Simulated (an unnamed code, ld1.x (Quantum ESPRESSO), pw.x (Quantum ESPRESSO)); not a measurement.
# From atom to crystal: RRKJ potential for V

ld1.x (Quantum ESPRESSO) 7.5 input, shortened:

```
&input
   title='V', zed=23., rel=1, dft='PBE', iswitch=3,
   config='[Ar] 3d3 4s0 4p0'
 /
 &inputp
   pseudotype=2, tm=.false., rho0=0.001, lloc=0,
   nlcc=.true., new_core_ps=.true., rcore=1.20
 /
3
4P  2  1   0.00   0.00  3.15  3.15  0.0
3D  3  2   3.00   0.00  2.30  2.30  0.0
4S  1  0   0.00   0.00  2.55  2.55  0.0
 &test
   configts(1)='3d3 4s0 4p0'
 /
```

Atomic tests: cutoffs needed: 35 Ry and 45 Ry (the cutoffs (Ry, on a coarse ladder) from which the occupation-weighted sum of valence levels, in a spherical-Bessel basis at the reference potential, stays within 10 and 1 mRy of its value at 400 Ry); ghost test: no extra level below or beside the all-electron valence levels (p, d, s, f tested) (spherical-Bessel basis up to 400 Ry, 20 bohr box); configuration tests: 1 of 7 tests not solved or not reliable.

Crystal test: fcc V in pw.x 7.5, no spin, 15³ k-points, Fermi–Dirac smearing 0.01 Ry, cutoffs 55/220 Ry. The reference is all-electron LAPW (unnamed code) with the same functional, mesh and smearing; V0 and B0 come from Birch–Murnaghan fits to the pressures at five volumes. Errors are pseudo minus all-electron; Δ is the rms difference of the E(V) curves that follow from these fits, minima aligned, over ±6 % about the mean V0. Mesh and smearing are coarse, so the numbers serve the comparison and aren't converged zero-temperature values; the lattice is a test structure that the element need not adopt.

All-electron: a0 = 3.820 Å (V0 = 13.94 Å³/atom), B0 = 173.4 GPa.

How far does the potential miss the all-electron equation of state?

mean pressure error (GPa): +15.29. The pressure does not cross zero within the volumes sampled, so no fit is given. The largest radius (3.15 bohr) exceeds half the bond length (2.55 bohr), so the spheres overlap, which is one possible source of error among others. This is a poor potential for the solid. Atomic configuration tests: 1 of 7 tests not solved or not reliable.

| V (Å³/atom) | P all-electron (GPa) | P pseudo (GPa) |
| --- | --- | --- |
| 13.271 | 9.40 | 27.10 |
| 13.620 | 4.23 | 20.61 |
| 13.969 | -0.35 | 14.84 |
| 14.318 | -4.40 | 9.68 |
| 14.667 | -7.98 | 5.09 |

At the middle volume, how do free energy and pressure move when the wave cutoff is lowered (ecutrho kept at four times it)?

```
cutoff (Ry)  shift of F (meV/atom)  shift of P (GPa)
         25                +1550.7           -112.17
         33                  +27.3             -2.11
         44                   +6.7             -0.58
```

Input at the middle volume:

```
&control
  calculation='scf', prefix='x', pseudo_dir='./', outdir='./tmp', tstress=.true., disk_io='none'
/
&system
  ibrav=0, nat=1, ntyp=1, ecutwfc=55, ecutrho=220, nbnd=9,
  occupations='smearing', smearing='fd', degauss=0.01
/
&electrons
  conv_thr=1e-09, mixing_beta=0.4, electron_maxstep=70
/
ATOMIC_SPECIES
V 1.0 V.UPF
CELL_PARAMETERS angstrom
  0.00000000 1.91151821 1.91151821
  1.91151821 0.00000000 1.91151821
  1.91151821 1.91151821 0.00000000
ATOMIC_POSITIONS crystal
V 0.0000 0.0000 0.0000
K_POINTS automatic
15 15 15 0 0 0
```

```bash
pw.x < V.scf.in > V.scf.out
```

Lines of the output:

```
Message from routine setup:
     using ibrav=0 with symmetry is DISCOURAGED, use correct ibrav instead
     lattice parameter (alat)  =       5.1085  a.u.
     unit-cell volume          =      94.2675 (a.u.)^3
     number of electrons       =         5.00
     number of Kohn-Sham states=            9
     kinetic-energy cutoff     =      55.0000  Ry
     charge density cutoff     =     220.0000  Ry
     scf convergence threshold =      1.0E-09
     Exchange-correlation= PBE
     number of k points=   120  Fermi-Dirac smearing, width (Ry)=  0.0100
     iteration #  1     ecut=    55.00 Ry     beta= 0.40
     total energy              =     -29.88936496 Ry
     estimated scf accuracy    <       2.14171304 Ry
     iteration #  2     ecut=    55.00 Ry     beta= 0.40
     total energy              =     -29.78872646 Ry
     estimated scf accuracy    <       0.32185781 Ry
     iteration #  3     ecut=    55.00 Ry     beta= 0.40
     total energy              =     -29.86173954 Ry
     estimated scf accuracy    <       0.01887531 Ry
     iteration #  4     ecut=    55.00 Ry     beta= 0.40
     total energy              =     -29.86705067 Ry
     estimated scf accuracy    <       0.00758519 Ry
     iteration #  5     ecut=    55.00 Ry     beta= 0.40
     total energy              =     -29.86855787 Ry
     estimated scf accuracy    <       0.00001610 Ry
     iteration #  6     ecut=    55.00 Ry     beta= 0.40
     total energy              =     -29.86857204 Ry
     estimated scf accuracy    <       0.00000929 Ry
     iteration #  7     ecut=    55.00 Ry     beta= 0.40
     total energy              =     -29.86855821 Ry
     estimated scf accuracy    <       0.00002756 Ry
     iteration #  8     ecut=    55.00 Ry     beta= 0.40
     total energy              =     -29.86856333 Ry
     estimated scf accuracy    <       0.00000002 Ry
     iteration #  9     ecut=    55.00 Ry     beta= 0.40
     total energy              =     -29.86856335 Ry
     estimated scf accuracy    <       0.00000002 Ry
     iteration # 10     ecut=    55.00 Ry     beta= 0.40
     total energy              =     -29.86856334 Ry
     estimated scf accuracy    <       0.00000001 Ry
     iteration # 11     ecut=    55.00 Ry     beta= 0.40
     total energy              =     -29.86856335 Ry
     estimated scf accuracy    <       0.00000003 Ry
     iteration # 12     ecut=    55.00 Ry     beta= 0.40
     total energy              =     -29.86856335 Ry
     estimated scf accuracy    <       0.00000001 Ry
     iteration # 13     ecut=    55.00 Ry     beta= 0.40
     total energy              =     -29.86856335 Ry
     estimated scf accuracy    <          2.3E-09 Ry
     iteration # 14     ecut=    55.00 Ry     beta= 0.40
     the Fermi energy is    11.3119 ev
!    total energy              =     -29.86856335 Ry
     estimated scf accuracy    <          5.3E-10 Ry
     smearing contrib. (-TS)   =      -0.00790112 Ry
     The total energy is F=E-TS. E is the sum of the following terms:
     one-electron contribution =       8.45624873 Ry
     hartree contribution      =       0.50563957 Ry
     xc contribution           =     -22.95685987 Ry
     ewald contribution        =     -15.86569066 Ry
     convergence has been achieved in  14 iterations
          total   stress  (Ry/bohr**3)                   (kbar)     P=      148.41
     Message from routine punch:
     Nothing written, as per user request (disk_io='none')
```

The run at the middle volume (120 k-points, 14 iterations) took about 8.7 s on one core of a shared host (Neoverse-V2, 32 threads, 247 GiB, load 21).
